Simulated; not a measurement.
Structure: a 12-atom cell of ZrSnO4 built on monoclinic HfO2 (relaxed group Pc), at its r2SCAN minimum. Space group Pc (No. 7), monoclinic; conventional cell a = 5.160 Å, b = 5.027 Å, c = 5.488 Å, β = 94.9°, 11.82 Å³ an atom. Zr has 7 O at 2.02–2.43 Å; Sn has 6 O at 2.01–2.24 Å; O has 1 Sn at 2.03 Å and 2 Zr at 2.04–2.23 Å; O has 2 Sn at 2.07–2.24 Å and 2 Zr at 2.19–2.43 Å; O has 1 Sn at 2.01 Å and 2 Zr at 2.02–2.20 Å; O has 2 Sn at 2.03–2.09 Å and 1 Zr at 2.15 Å.

```xyz
12
Lattice="5.1562 0.0000 0.2013 0.0000 5.0272 0.0000 -0.6807 0.0000 5.4457" Properties=species:S:1:pos:R:3 pbc="T T T"
Zr    0.9449    1.1368    3.9386
Sn    3.3185    3.7101    4.5897
Sn    3.6588    1.3172    1.8669
Zr    1.2852    3.8905    1.2158
O     1.5734    2.7540    5.0055
O     2.4939    4.8699    3.0807
O     2.8342    0.1573    0.3579
O     1.9137    2.2732    2.2826
O     0.0657    0.1625    2.1753
O     4.6898    2.7598    0.8741
O     4.3495    2.2674    3.5970
O    -0.2747    4.8648    4.8982
```

The questions ask for values computed with a PAW code on this geometry. No spin polarisation and no zero-point or thermal motion; the cell was built from a prototype and may be hypothetical.

Given (6×6×6 mesh): PBE gives an indirect gap of 3.14 eV, from Y₂ to Γ; the least direct gap is 3.24 eV at Γ.

(1) Estimate the gap with r2SCAN on 6×6×6.

(2) What does HSE06 give for the gap (4×4×4 mesh)?

(3) What are ε∞ and the Born charges with r2SCAN?

Results:

(1) With r2SCAN the valence top lies at Y₂ and the conduction bottom at Γ, 3.75 eV higher; the smallest vertical gap, at Γ, is 3.85 eV. The gap differs by +0.61 eV from PBE's.

(2) HSE06 gives an indirect gap of 4.79 eV, from Y₂ to Γ; the least direct gap is 4.90 eV at Γ. The gap differs by +1.65 eV from PBE's.

(3) The clamped-ion dielectric constant comes out as a tensor with principal values 4.36, 4.63, 4.66. Born charges, averaged over directions: Zr +5.23, Sn +4.41, O -2.51 to -2.30 e. The program notes that the ground state's band table doesn't vouch for all the bands that the response reads.

The runs are scalar-relativistic, without spin-orbit coupling.

The meshes of the hybrids are coarse, so their gaps aren't converged to the digits shown.

Cost: 6 timed runs behind this (inputs of 12 atoms) took 6.3 s to 1.7 min of wall time each (median 30 s), on one NVIDIA H100 GPU, with 2 threads of AMD EPYC 7R13 (Zen 3). For example: r2SCAN single point, 6.3 s; PBE band structure, 6.5 s; r2SCAN relaxation, 21 s; PBE relaxation, 39 s; HSE06 single point, 1.7 min. The times give a sense of scale, and aren't a controlled comparison. The hosts were shared with other jobs. The program was a development build.
